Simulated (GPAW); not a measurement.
ZrAs: single point with r2SCAN+U

ZrAs:

```
Zr As
1.0
     2.94855    0.00000    0.00000
    -1.47428    2.55352    0.00000
     0.00000    0.00000    5.81008
Zr As
1 1
Direct
  0.00000 0.00000 0.38863
  0.00000 0.00000 0.98608
```

The cell was built by a generator and needn't be a form met in nature.

- Program: GPAW 26.7.0
- Task: single point
- Functional: r2SCAN
- Potentials or basis: GPAW PAW data sets (gpaw-data 1.2.1)
- Cutoff: 600 eV
- Basis: pw
- k mesh: 10 × 10 × 5
- Occupations: fermi-dirac, width 0.05 eV
- Spin: no spin polarisation
- Hubbard terms: Zr d U = 5 eV
- Maxiter: 150

The pressure is 23.7 GPa. The largest force is 5.257 eV/Å and the band gap on the k mesh is none (metal or under the smearing width).

Forces in eV/Å, atoms in the order of the input:
```
Zr   0.000  0.000  5.257
As   0.000  0.000 -5.256
```

Stress tensor (GPa, compression positive):
```
20.69  0.00  0.00
 0.00 20.69  0.00
 0.00  0.00 29.81
```

Levels at points of the mesh, in eV from the Fermi level:
```tsv
k point	band 6	band 7	band 8	band 9	band 10	band 11
(0.00, 0.00, 0.00)	-4.95	-4.46	-0.05	1.50	1.51	4.40
(0.50, 0.50, 0.00)	-6.38	-3.09	-1.25	-0.91	1.65	3.07
```

Wall time 81 s on 1 thread of Arm Neoverse V2, with other jobs on the host, peak memory 0.3 GiB.

Caveat: the PAW data sets were made with another functional, which shifts forces and pressure a little; U without spin polarisation on a metal has little footing; the U is typed as a test and isn't derived for this compound.
